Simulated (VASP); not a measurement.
The system is AlP.

```
CELL_PARAMETERS angstrom
3.84928 0.00000 0.00000
0.00000 5.44370 0.00000
0.00000 0.00000 3.92083
ATOMIC_POSITIONS crystal
Al 0.00000 0.00148 0.00000
Al 0.50000 0.50148 0.50000
P 0.00000 0.24852 0.50000
P 0.50000 0.74852 0.00000
```

The cell was built by a generator and isn't the measured one.

Base run:

| Item | Value |
| --- | --- |
| Program | VASP 6.6.1 |
| Functional | HSE06 |
| Potentials or basis | VASP PAW PBE potentials, release 64 (Al, P) |
| Cutoff | 520 eV |
| k mesh | 5 × 4 × 5 |
| Occupations | gaussian, width 0.02 eV |
| Spin | no spin polarisation |

Its results: band gap on the k mesh 2.19 eV; pressure -0.3 GPa; largest force 0.017 eV/Å.

Task: The run is repeated on the same cell with these changes: functional from HSE06 to PBE0. What comes out?

Result: Band gap on the k mesh 2.87 eV; pressure -0.4 GPa; largest force 0.017 eV/Å.

Caveats: the PAW data sets were made with another functional, which shifts forces and pressure a little.

Wall-clock times with 4 atoms in the input: PBE0 band structure, 4.7 min; HSE06 band structure, 5.6 min. They ran on 4 MPI ranks of Intel Xeon 6975P-C (Granite Rapids). Launch command: `mpirun -np 4 vasp_std > vasp.out`. This isn't a like-for-like benchmark. The hosts were shared, so the times are rough.
